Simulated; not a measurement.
Elements on the sites of an ideal zinc blende lattice, at a guessed lattice constant:

```
CELL_PARAMETERS angstrom
-5.45596 5.45596 0.00000
-5.45596 0.00000 5.45596
0.00000 5.45596 5.45596
ATOMIC_POSITIONS crystal
B 0.00000 0.50000 0.00000
B 0.50000 0.50000 0.00000
Al 0.00000 0.00000 0.50000
Al 0.50000 0.50000 0.50000
Ga 0.50000 0.00000 0.50000
Ga 0.00000 0.50000 0.50000
As 0.87500 0.87500 0.37500
As 0.37500 0.87500 0.37500
As 0.87500 0.37500 0.37500
As 0.87500 0.87500 0.87500
As 0.37500 0.37500 0.37500
As 0.37500 0.87500 0.87500
As 0.87500 0.37500 0.87500
As 0.37500 0.37500 0.87500
In 0.00000 0.00000 0.00000
In 0.50000 0.00000 0.00000
```

Cell and atoms were relaxed without symmetry on coarser meshes and computed once more. Computed with an electronic-structure code, DFT PBEsol, scalar-relativistic, plane waves, PAW.

Plane waves to 420 eV, a k mesh through Γ of 5×5×5 on the computed 16-atom cell and Gaussian smearing (0.10 eV); no spin polarisation.

The relaxation ran on 2×2×2 (shifted) and then 3×3×3 k points with a smearing of 0.1 eV, from sites shaken by 0.02 Å.

Question: What does the relaxation give?

Answer: A volume of 21.51 Å³/atom and a gap on the mesh of 0.10 eV. It lies 0.06 eV/atom below the elements' standard states (static lattices, no corrections for gases). The atoms leave their sites by 0.17 Å (root mean square) and 0.33 Å at most, and the cell stretches by up to 1.4 % at fixed volume.

```xyz
16
Lattice="-5.5135 5.5117 -0.0036 -5.5505 -0.0388 5.6472 -0.0019 5.5074 5.6060" Properties=species:S:1:pos:R:3 pbc="T T T"
B    -8.2837    5.4993    2.8524
B    -5.5258    2.7414    2.8566
Al   -0.0109    2.7634    2.8175
Al   -5.5470    5.4920    5.6286
Ga   -2.7592    5.5143    2.8051
Ga   -2.7861    2.7290    5.6224
As   -9.6413    6.9126    7.0950
As   -6.8823    4.1459    7.0869
As   -7.0244    6.7608    4.1003
As   -9.5154    9.7298    9.5851
As   -4.2719    4.0138    4.1072
As   -6.7538    6.9720    9.6004
As   -6.9589    9.5891    7.2837
As   -4.2113    6.8313    7.2927
In   -5.5139   10.9600    5.5997
In   -2.7732    8.2015    5.5955
```

An odd mesh misses points on the zone edge, so a gap read on it can be too wide.

Cost: 2 runs of about 4.8 core-minutes in all (earlier runs that led there not counted), on Intel Xeon 6975P-C (Granite Rapids) (shared hosts).